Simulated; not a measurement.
This is a single-point calculation with a PAW code on Ga2PN, ordered on the zincblende lattice (Pmn2_1) with 8 atoms a cell; the level of theory is r2SCAN. The geometry is the r2SCAN minimum.

input.yaml:
```yaml
crystal:
  lattice:
    - [3.5158545192, 0.0, 0.0]
    - [0.0, 7.127541224, 0.0]
    - [0.0, 0.0, 4.888085267]
  atoms:
    - { symbol: "N", position: [0.0, 0.3981677748, -0.0044085914] }
    - { symbol: Ga, position: [0.5, 0.4024599633, 0.2134539244] }
    - { symbol: "N", position: [0.5, 0.6018322252, 0.4955914086] }
    - { symbol: Ga, position: [0.0, 0.5975400367, 0.7134539244] }
    - { symbol: P, position: [0.0, 0.8628092699, -0.0027878981] }
    - { symbol: Ga, position: [0.5, 0.8398300964, 0.2937425651] }
    - { symbol: P, position: [0.5, 0.1371907301, 0.4972121019] }
    - { symbol: Ga, position: [0.0, 0.1601699036, 0.7937425651] }
kpoints:
  mp_grid: { grid: [8, 4, 6] }
  band_path:
    path:
      - [0.0, 0.0, 0.0]
      - [0.5, 0.0, 0.0]
      - [0.5, 0.5, 0.0]
      - [0.0, 0.5, 0.0]
      - [0.0, 0.0, 0.5]
      - [0.5, 0.0, 0.5]
      - [0.5, 0.5, 0.5]
      - [0.0, 0.5, 0.5]
    npoints: 1
hamiltonian:
  xc: r2scan
scf:
  occupations: { method: fermi_dirac, width: 0.02 }
  n_extra_bands: 6
output:
  forces: true
  stress: true
  eigenvalues: true
```

Command: `dft run input.yaml --threads 4 --pin off --max-ram 6451MiB --backend cpu --events-out ev --progress --plain --runs-dir out`. It took 21 s on 4 threads of Arm Neoverse V2, on a shared host; peak host memory 0.75 GiB.

What the program printed (shortened):
```
scf.n_extra_bands = 6 over 36 filled bands (N_el = 72.0): the run solves 42 bands
Functional definition: r2SCAN
Crystal: 8 atoms, lattice volume = 122.492 Å³
Basis set: ecut = 500 eV, 3105 PW (Γ)
Symmetry: 4 space group operations
Space group: Pmn21 (ITA 31)
k-points: 60 of 192 (time reversal used)
preconditioner: auto → Resta (q_TF=auto, 2.497 Å⁻¹)  ε∞=4.5  [insulator: Δε(μ)=0.257 eV  σ=0.020 eV  ℏωp=28.5 eV]
Free energy (F): -17452.275286 eV
Fermi energy:    9.478705 eV
--- Forces (eV/Å), atoms counted from 1 ---
  atom   1  N       0.00000    -0.00053      0.00109
  atom   2  Ga      0.00000      0.00185    -0.00074
  atom   3  N       0.00000      0.00053      0.00109
  atom   4  Ga      0.00000    -0.00185    -0.00074
  atom   5  P       0.00000      0.00087    -0.00235
  atom   6  Ga      0.00000    -0.00213      0.00195
  atom   7  P       0.00000    -0.00087    -0.00235
  atom   8  Ga      0.00000      0.00213      0.00195
--- Stress (GPa, compression-positive) ---
       -0.086339       0.000000       0.000000
        0.000000       0.007909       0.000000
        0.000000       0.000000       0.020013
  P = ⅓ Tr σ = -0.0195 GPa (-0.195 kbar)
--- Band table (eV; the first three rows and the last of 60) ---
  k-point 0: bands = […, 5.2675, 6.3221, 7.7578, 7.9533, 7.9757, 9.1809, 9.6679, 10.1470, 11.7045, 13.4176, …]
  k-point 1: bands = […, 5.6284, 6.2469, 7.0773, 7.7920, 7.8226, 9.0057, 10.2639, 10.5828, 11.8221, 13.1847, …]
  k-point 2: bands = […, 6.0055, 6.2600, 6.7088, 7.5333, 8.0044, 8.6347, 10.5741, 11.4888, 11.9736, 12.8815, …]
  k-point 59: bands = […, 4.9924, 4.9924, 5.9572, 5.9572, 6.6662, 6.6662, 12.6778, 12.6778, 13.0500, 13.0500, …]
```

The rows of the band table are 0: (0, 0, 0) = Γ, 1: (0, 0, 1/6), 2: (0, 0, 1/3), 59: (-1/2, -1/2, -1/2) = R.

Levels at the listed points, from bands.tsv (eV from the Fermi energy, bands near the gap, counted from 0):
```tsv
# k_distance	band_31	band_32	band_33	band_34	band_35	band_36	band_37	band_38	band_39
# fermi_ev = 9.478705
# [0, 0, 0] at k_distance = 0.000000
# [0.5, 0, 0] at k_distance = 0.893550
# [0.5, 0.5, 0] at k_distance = 1.334318
# [0, 0.5, 0] at k_distance = 2.227869
# [0, 0, 0.5] at k_distance = 3.007192
# [0.5, 0, 0.5] at k_distance = 3.900742
# [0.5, 0.5, 0.5] at k_distance = 4.341510
# [0, 0.5, 0.5] at k_distance = 5.235061
# levels_relative_to = fermi_ev
0.000	-3.157	-1.721	-1.525	-1.503	-0.298	0.189	0.668	2.226	3.939
0.894	-4.124	-3.603	-3.603	-2.342	-2.342	1.187	1.187	2.394	2.394
1.334	-4.458	-3.566	-3.566	-3.313	-3.313	2.472	2.472	2.704	2.704
2.228	-3.339	-2.913	-2.108	-1.695	-0.192	1.522	1.656	2.565	3.463
3.007	-3.342	-2.040	-2.040	-1.199	-1.199	1.560	1.560	2.803	2.803
3.901	-4.991	-2.483	-2.483	-2.384	-2.384	1.532	1.532	4.242	4.242
4.342	-4.486	-3.521	-3.521	-2.812	-2.812	3.199	3.199	3.571	3.571
5.235	-3.420	-2.219	-2.219	-1.254	-1.254	1.882	1.882	3.515	3.515
```
In order the rows are Γ, X, S, Y, Z, U, R, T.

The r2SCAN gap is indirect, 0.38 eV (Y to Γ), below the direct gap of 0.49 eV at Γ. The mean stress is close to zero (-0.02 GPa).

Spin-unpolarised throughout. Whether this structure exists isn't addressed.
